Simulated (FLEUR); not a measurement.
An input for FLEUR MaX-R8.1 (later development tree) (TePd):

Contents of crystal.txt:

```
TePd
&input cartesian=F /
3.6310931200  0.0000000000  0.0000000000
0.0000000000  7.2621862400  0.0000000000
0.0000000000  0.0000000000  3.6310931200
1.8897261246
1.0 1.0 1.0

4
46 0.0000000000  0.0000000000  0.0000000000 : 2.000
52 0.5000000000  0.2500000000  0.5000000000
46 0.0000000000  0.5000000000  0.0000000000 : -2.000
52 0.5000000000  0.7500000000  0.5000000000

&kpt div1=5 div2=2 div3=5 gamma=T /
```

Potentials or basis: all-electron, FLAPW.

Command:

```console
$ inpgen -f crystal.txt -profile fastHighL
$ # inp.xml edited to the form shown
$ fleur_MPI
```

Problem. What does the program do with it?

Solution. The run stopped without a result. It printed:

Output:

```text
Welcome to FLEUR - inpgen   (www.flapw.de)
      MaX-Release 8.1          (www.max-centre.eu)
 NOTE: right now the "-profile" option is under development and experimental.
 Using profile "fastHighL".
************FLEUR-Warning*****************
Error message: Tetragonal systems should have a==b and c different (x==y,z different), they will be treated orthorhombic if this warning is ignored
*****************************************
Warnings not ignored. To make the warning nonfatal create a file 'JUDFT_WARN_ONLY' in the working directory or start FLEUR with the -warn_only command line option.
STOP 1
Memory (rank 0): 0.014 GB (peak 0.014 GB)
```

Time and hardware: the r2SCAN+U single point behind this (4 atoms in its input) lasted 0.44 s of wall time on one thread of Arm Neoverse V1. Launch command: `inpgen -f crystal.txt -profile fastHighL; fleur_MPI`. The host was shared, so the time is rough.
